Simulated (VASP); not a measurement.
Wanted: the native input for a VASP 6.6.1 run.

```yaml
Task: single point
Functional: PBE
Potentials_or_basis: VASP PAW PBE potentials, release 64 (Al, O, H)
Cutoff: 520 eV
k_mesh: 5 × 4 × 1
Occupations: gaussian, width 0.15 eV
Spin: no spin polarisation
Dipole_correction: no
Further_INCAR_settings: LREAL = Auto; ALGO = Fast; EDIFF = 1e-07; NBANDS = 47
```

The structure of Al18H2O lies in POSCAR:

```
Al18H2O
1.0
    5.7275650000      0.0000000000      0.0000000000
    4.2956740000      7.4403250000      0.0000000000
    0.0000000000      0.0000000000     15.6765370000
Al O H
18 1 2
Direct
    0.1666666600      0.1111111100      0.0637896000
    0.6666666500      0.1111111100      0.0637896000
    0.1666666400      0.4444444500      0.0637896000
    0.6666666300      0.4444444500      0.0637896000
    0.1666666200      0.7777777900      0.0637896000
    0.6666666100      0.7777777900      0.0637896000
   -0.1673281872      0.2202909875      0.2081951365
    0.3410330967      0.2153762517      0.2084807267
   -0.1622514326      0.5531457038      0.2145327039
    0.3346168721      0.5549196661      0.2130255431
   -0.1588345668      0.8803554292      0.2148709210
    0.3388048161      0.8814935017      0.2154048682
   -0.0058919926      0.0064009200      0.3578419546
    0.4967693385      0.0105660162      0.3537676267
    0.0088893455      0.3192558161      0.3525375098
    0.5000709009      0.3378045240      0.3592582817
    0.0092781860      0.6499811843      0.3666326605
    0.5198831425      0.6559266727      0.3669284002
    0.7441093544      0.6836513745      0.4538029150
    1.1730721024      0.7755686463      0.4155623049
    0.8098949202      0.5943721676      0.4997691417
```

The cell was built by a generator and needn't be a form met in nature.

One way to write it, as run:

INCAR

```
ALGO = Fast ; EDIFF = 1E-7
ENCUT = 520 ; GGA = PE
ISIF = 2 ; ISMEAR = 0
LASPH = T ; LCHARG = F
LREAL = Auto ; LWAVE = F
NBANDS = 47 ; NELM = 100
PREC = Accurate ; SIGMA = 0.15
```

KPOINTS

```
k-points
0
Gamma
  5 4 1
```

Potentials or basis: VASP PAW PBE potentials, release 64 (Al, O, H).

Run with:

```sh
$ cat potpaw_PBE.64/Al/POTCAR potpaw_PBE.64/O/POTCAR potpaw_PBE.64/H/POTCAR > POTCAR
$ mpirun -np 1 vasp_std > vasp.out
```

Results of the run:

```yaml
Largest_force: 0.162 eV/Å
Band_gap_on_the_k_mesh: none (metal or under the smearing width)
```

It took 12 min on 1 thread of Intel(R) Xeon(R) Platinum 8559C (Emerald Rapids), on a shared host, peak memory 0.83 GiB.
